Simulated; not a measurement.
**PdAu, relaxation**

The command:

```bash
dft run input.yaml --threads 1 --pin off --max-ram 2560MiB --backend cpu --events-out ev --progress --plain --runs-dir out
```

input.yaml:

```yaml
crystal:
  lattice:
    - [3.497304, 0.0, 0.0]
    - [0.0, 3.497304, 0.0]
    - [0.0, 0.0, 6.061994]
  atoms:
    - { symbol: Pd, position: [0.0, 0.0, 0.0] }
    - { symbol: Au, position: [0.5, 0.5, 0.5] }
  symmetry: { tolerance: 0.0003 }
kpoints:
  mp_grid: { grid: [5, 5, 3], shift: [0, 0, 0] }
magnetization:
  spin_polarized: false
scf:
  occupations: { method: fermi_dirac }
  mixing: { preconditioner: kerker }
hamiltonian:
  pseudopotentials: { kind: paw }
  xc: pbe
basis:
  ecutwfc: 420
output:
  forces: true
  stress: true
  eigenvalues: true
relax:
  max_steps: 40
  cell: {}
```

Origin of the cell: a known structure type with other elements, at an estimated volume, so it need not be a known compound.

The smearing width isn't typed, so it takes its default of 0.1 eV.

Output (shortened):

```
SCF iter   1: F=—  HF=-20118.497405 eV  Δρ=5.38e-3  dr2=4.78e-2
SCF iter   2: F=—  HF=-20118.496840 eV  Δρ=4.80e-3  dr2=2.16e-2
SCF iter   3: F=—  HF=-20118.494901 eV  Δρ=1.25e-3  dr2=2.10e-3
SCF iter   4: F=—  HF=-20118.494804 eV  Δρ=4.89e-4  dr2=5.24e-4
SCF iter   5: F=—  HF=-20118.494775 eV  Δρ=1.66e-4  dr2=3.44e-5
SCF iter   6: F=—  HF=-20118.494796 eV  Δρ=4.39e-5  dr2=4.51e-6
SCF iter   7: F=—  HF=-20118.494797 eV  Δρ=2.74e-5  dr2=9.11e-7
SCF iter   8: F=—  HF=-20118.494797 eV  Δρ=1.08e-5  dr2=1.03e-7
SCF iter   9: F=-20118.494797 eV  HF=-20118.494797 eV  Δρ=3.31e-6  dr2=9.78e-9
relax step   1: F+E_penalty+E_count = -20118.494797 eV  Δ(F+E_penalty+E_count) = +0.000e0 eV  max|allowed force component| = 0.0 eV/Å  Δτ_max = 0.0000 Å  P = -10.467 GPa  Ω = 74.145 Å³  (9 SC […]
relax step   2: F+E_penalty+E_count = -20119.252536 eV  Δ(F+E_penalty+E_count) = -7.577e-1 eV  max|allowed force component| = 0.0 eV/Å  Δτ_max = 0.0000 Å  P = -13.596 GPa  Ω = 64.044 Å³  ener […]
relax step   3: F+E_penalty+E_count = -20120.134765 eV  Δ(F+E_penalty+E_count) = -8.822e-1 eV  max|allowed force component| = 0.0 eV/Å  Δτ_max = 0.0000 Å  P = -16.625 GPa  Ω = 54.728 Å³  ener […]
relax step   4: F+E_penalty+E_count = -20121.019803 eV  Δ(F+E_penalty+E_count) = -8.850e-1 eV  max|allowed force component| = 0.0 eV/Å  Δτ_max = 0.0000 Å  P = -17.840 GPa  Ω = 46.647 Å³  ener […]
relax step   5: F+E_penalty+E_count = -20121.696675 eV  Δ(F+E_penalty+E_count) = -6.769e-1 eV  max|allowed force component| = 0.0 eV/Å  Δτ_max = 0.0000 Å  P = -14.963 GPa  Ω = 40.418 Å³  ener […]
[… 6 lines left out …]
relax step  12: F+E_penalty+E_count = -20122.418537 eV  Δ(F+E_penalty+E_count) = -2.761e-2 eV  max|allowed force component| = 0.0 eV/Å  Δτ_max = 0.0000 Å  P = +3.062 GPa  Ω = 32.494 Å³  energ […]
relax step  13: F+E_penalty+E_count = -20122.423848 eV  Δ(F+E_penalty+E_count) = -5.311e-3 eV  max|allowed force component| = 0.0 eV/Å  Δτ_max = 0.0000 Å  P = -0.675 GPa  Ω = 33.254 Å³  energ […]
relax step  14: F+E_penalty+E_count = -20122.424244 eV  Δ(F+E_penalty+E_count) = -3.959e-4 eV  max|allowed force component| = 0.0 eV/Å  Δτ_max = 0.0000 Å  P = -0.071 GPa  Ω = 33.123 Å³  energ […]
relax step  15: F+E_penalty+E_count = -20122.424266 eV  Δ(F+E_penalty+E_count) = -2.173e-5 eV  max|allowed force component| = 0.0 eV/Å  Δτ_max = 0.0000 Å  P = -0.003 GPa  Ω = 33.108 Å³  energ […]
relax step  16: F+E_penalty+E_count = -20122.420338 eV  Δ(F+E_penalty+E_count) = +3.928e-3 eV  max|allowed force component| = 0.0 eV/Å  Δτ_max = 0.0000 Å  P = -0.021 GPa  Ω = 33.108 Å³  stress off target by 4.18e-2 GPa […]
SCF 16 converged in 7 iterations: F = -20122.420338 eV  dr2 = 4.87e-12
basis re-selected at this cell: Δ(F+E_penalty+E_count) = +3.928e-3 eV, ΔP = -0.018 GPa vs the last step (what re-selecting the basis moved, of the pressure what is left beyond the Pulay corre […]
SCF converged after 7 iterations
Free energy (F): -20122.420338 eV
Harris-Foulkes:  -20122.420338 eV  (|F-HF|=7.28e-12)
Internal energy: -20122.367531 eV  (E = F + TS)
E sigma→0 (E₀):  -20122.393934 eV
Entropy (-TS):   -0.052807 eV (-26.403 meV/atom)
Fermi energy:    18.698011 eV
--- Per-component energies (eV) ---
  E_band       = -376.756191
  E_kinetic    = 1117.613391
  E_local      = -3572.766995  (includes V_loc(G=0)·N_el)
  E_nonlocal   = 291.585880
  E_hartree    = 1482.129359
  E_xc         = -396.311749
  E_vxc        = -486.353133  (∫ρ·V_xc dr)
  E_paw        = -13457.040335  (= ΣΔE_a)
  E_vpaw       = -691.095697  (= ΣTr[D̂ρ^β])
  E_aug_tail   = 0.001661  (compensation charges beyond the density's cutoff)
  E_ewald      = -5587.578743
  E_smearing   = -0.052807  (= −TS)
  Σ components = -20122.420338   (vs F -20122.420338, Δ=0.00e0)
--- Forces (eV/Å), atoms counted from 1 ---
  atom   1  Pd    -0.000000    -0.000000     0.000000
  atom   2  Au     0.000000     0.000000     0.000000
  max |Σ_I F_I| component: 0.0 eV/Å
--- Stress (GPa, compression-positive) ---
       -0.011008       0.000000       0.000000
        0.000000      -0.011008       0.000000
        0.000000       0.000000      -0.041750
  P = ⅓ Tr σ = -0.0213 GPa (-0.213 kbar)
--- Relaxed structure (15 steps of the walk, 15 accepted, 1 SCFs on fresh bases) ---
  F+E_penalty+E_count = -20122.420338 eV   max|allowed force component| = 0.0 eV/Å   (the final SCF, on the basis selected at the relaxed cell)
  cell:  # Å, volume = 33.1084 Å³
    - [3.250018, 0.0, 0.0]
    - [0.0, 3.250018, 0.0]
    - [0.0, 0.0, 3.134493]
  atoms:
    - { symbol: Pd, position: [0.0, 0.0, 0.0] }
    - { symbol: Au, position: [0.5, 0.5, 0.500000] }
```

Caveats: no moments, though an odd count or open d shells may carry them; no spin-orbit coupling, though heavy elements are present; the k mesh is coarse if the cell is a metal; the relaxation held the start's symmetry, so the end may be a saddle point.

The run took 20 s of wall time on 1 CPU thread(s) of a shared host, from the program's own first density.
